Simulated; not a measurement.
**Gradients around a point defect in SiO2 with boron replacing Si**

Defect: boron replacing Si, cell charge -1, 36 atoms; a supercell of SiO2 (quartz type, P3_221) built from a measured structure from the Crystallography Open Database (COD), with the ions relaxed around the defect (PBE).

```yaml
crystal:
  lattice:
    - [-7.37454, 4.25769, 5.40840]
    - [7.37454, -4.25769, 5.40840]
    - [2.45818, 4.25769, -5.40840]
  atoms:
    - { symbol: B, position: [0.33635, 0.57185, 0.24039] }
    - { symbol: Si, position: [0.83513, 0.07269, 0.24096] }
    - { symbol: Si, position: [0.83227, 0.56867, 0.73231] }
    - { symbol: Si, position: [0.32979, 0.06338, 0.72950] }
    - { symbol: Si, position: [0.40456, 0.15605, 0.23290] }
    - { symbol: Si, position: [0.88912, 0.66553, 0.22819] }
    - { symbol: Si, position: [0.92617, 0.18799, 0.76499] }
    - { symbol: Si, position: [0.39618, 0.66424, 0.71209] }
    - { symbol: Si, position: [0.26611, 0.26382, 0.52806] }
    - { symbol: Si, position: [0.74941, 0.76399, 0.52571] }
    - { symbol: Si, position: [0.76595, 0.26829, 0.03115] }
    - { symbol: Si, position: [0.26932, 0.75270, 0.03245] }
    - { symbol: O, position: [0.51527, 0.60193, 0.35114] }
    - { symbol: O, position: [0.02543, 0.09671, 0.33463] }
    - { symbol: O, position: [0.02773, 0.60172, 0.84882] }
    - { symbol: O, position: [0.52355, 0.09335, 0.82874] }
    - { symbol: O, position: [0.29842, 0.59848, 0.42312] }
    - { symbol: O, position: [0.81408, 0.10642, 0.45955] }
    - { symbol: O, position: [0.78599, 0.58680, 0.92730] }
    - { symbol: O, position: [0.29470, 0.07727, 0.93184] }
    - { symbol: O, position: [0.35756, 0.48729, 0.70731] }
    - { symbol: O, position: [0.86215, 0.99721, 0.73639] }
    - { symbol: O, position: [0.84188, 0.48623, 0.21928] }
    - { symbol: O, position: [0.36818, 0.98277, 0.23088] }
    - { symbol: O, position: [0.31127, 0.22492, 0.33292] }
    - { symbol: O, position: [0.79960, 0.74011, 0.33142] }
    - { symbol: O, position: [0.82394, 0.25429, 0.85219] }
    - { symbol: O, position: [0.30165, 0.72693, 0.82219] }
    - { symbol: O, position: [0.64299, 0.34316, 0.43349] }
    - { symbol: O, position: [0.12998, 0.84482, 0.42690] }
    - { symbol: O, position: [0.16288, 0.36620, 0.97035] }
    - { symbol: O, position: [0.63939, 0.85261, 0.94200] }
    - { symbol: O, position: [0.86334, 0.73247, 0.71314] }
    - { symbol: O, position: [0.36860, 0.23758, 0.73023] }
    - { symbol: O, position: [0.37002, 0.71932, 0.21709] }
    - { symbol: O, position: [0.87105, 0.24222, 0.23039] }
```

Atom numbers follow the list; atoms alike are taken as one site, whose name carries the number of the first.

The defect sits at fractional position (0.3364, 0.5718, 0.2404).

The numbers come from a DFT calculation (r2SCAN, plane waves and PAW, scalar-relativistic, 500 eV cutoff, Γ-centred 3×3×4 k-points, Fermi–Dirac smearing 0.01 eV, cell charge -1).

C_Q = eQV_zz/h, which is 24.18 MHz for Q = 1 b and V_zz = 10²¹ V/m²; η = (V_xx − V_yy)/V_zz.

Moments used: Q(11B) = 40.59 mb; Q(17O) = -25.58 mb. A dash for C_Q marks nuclei without such a moment.

The last gradient column comes from a run on the pure host: its own cell of 9 atoms at the same lattice, r2SCAN, 6×6×5 k-points, ions relaxed with PBE. Small differences can come from the two k-meshes. The host run has forces up to 0.3 eV/Å, so its positions are off equilibrium and its gradients hang on them. Its pressure is -3 GPa.

Task: List the sites by distance from the defect with their parameters.

Result: The run is not spin-polarised.

```tsv
site	atoms alike	distance (Å)	to the next image (Å)	V_zz (10²¹ V/m²)	η	C_Q (MHz)	V_zz (η) in the pure host
B	1	0.00	7.31	0.15	0.54	0.142	Si 0.64 (0.60)
O35	1	1.47	6.52	10.78	0.18	-6.67	9.22 (0.25)
O13	1	1.48	6.67	10.68	0.21	-6.60	9.22 (0.25)
O31	1	1.48	6.01	10.73	0.22	-6.63	9.22 (0.25)
O17	1	1.49	5.95	10.68	0.20	-6.60	9.22 (0.25)
Si8	1	2.91	4.51	-2.72	0.22	–	0.64 (0.60)
Si7	1	2.91	4.50	-2.48	0.13	–	0.64 (0.60)
Si10	1	2.92	5.42	-2.44	0.62	–	0.64 (0.60)
Si12	1	2.92	5.75	-2.55	0.47	–	0.64 (0.60)
O27	1	3.48	4.57	9.24	0.31	-5.72	9.22 (0.25)
O32	1	3.51	5.00	9.68	0.18	-5.99	9.22 (0.25)
O15	1	3.52	6.35	9.79	0.16	-6.05	9.22 (0.25)
Si6	1	4.96	5.29	-0.92	0.77	–	0.64 (0.60)
O19	1	5.15	5.20	9.41	0.21	-5.82	9.22 (0.25)
```

The nearest sites are listed, then the nearest (where missing) and the farthest of each element: 14 of 36 sites, with |V_zz| up to 9.64 on the others.

Against the pure host, among the host's own atoms, the gradient tensor moves most on Si10 at 2.92 Å, by 2.53 along its most changed direction (V_zz from 0.64 to -2.44, now along another axis); on O19, the farthest listed (5.15 Å), it moves by 0.49. On Si8, Si7, Si10, Si12 and Si6 the largest value lies along another axis than in the host, so the two V_zz can't be compared directly.

The impurity has 4 O at 1.47–1.49 Å.

The defect repeats with the cell of 36 atoms, so it feels its images. Si6 and O19 lie about as near to a second image as to the first, so V_zz and η there (zeros too) aren't those beside a lone defect. The shape of the repeated cell lowers the symmetry of the defect's site from 2 to 1, so η and the spread among like neighbours partly reflect the cell. A uniform background compensates the cell's charge. The cell keeps the host's lattice, and with the defect in it the r2SCAN pressure is -5 GPa (in a charged cell this depends on the convention for the mean potential). At these positions the forces reach 0.3 eV/Å with r2SCAN.

Hardware: 1 thread of Arm Neoverse V2 (aarch64; 8 cores open to the job, memory cap 3.0 GiB, no GPU), a shared host with a load of 0.4 a core. Wall time 7.4 min, CPU time 7.4 min, peak memory 2.2 GiB.
